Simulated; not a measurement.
**La vacancy in LaGa2**

Level of theory: PBEsol, no spin polarisation, scalar-relativistic; plane waves to 420 eV (PAW set soft_2), k-mesh 3×3×3.

The relaxed host crystal (no gap at this level of theory):

```
La Ga
1.0
     4.27074    0.00000    0.00000
    -2.13537    3.69857    0.00000
     0.00000    0.00000    4.38588
La Ga
1 2
Cartesian
  0.0000 0.0000 0.0000
  0.0000 2.4657 2.1929
  2.1354 1.2329 2.1929
```

Supercell of 24 atoms, rows of the matrix [[0,-2,0],[2,2,0],[0,0,2]] times the cell vectors; La vacancy at (0.000, 0.000, 0.000) in fractions of the cell above. Atoms are relaxed at the host's cell. The cell loses 1 of its 8 La, so this is a heavily defective crystal.

Distances from the empty La site (Å), by shell of the perfect crystal:

```csv
shell,perfect crystal,"relaxed, charge 0"
12 Ga,3.30,3.33
```

| charge | gap of the cell on the mesh (eV) |
| --- | --- |
| 0 | 0.00 |

Formation energy of the neutral defect: 4.34 eV, taking atoms from and to the elements' standard states (no corrections for gases), so it belongs to those chemical potentials alone.

Caveats: small supercell, so energies and levels can be off by tenths of an eV; the atoms kept the symmetry of the start, so a distorted state could lie lower.

Wall time of the runs, where recorded: PBEsol cell relaxation (3 atoms), 5.3 s; PBEsol single point (24 atoms), 8.2 s; PBEsol relaxation (23 atoms), 29 s. They ran on 8 threads of Arm Neoverse V2. This isn't a like-for-like benchmark. The machines were shared, so the times are rough. The program was a development build.
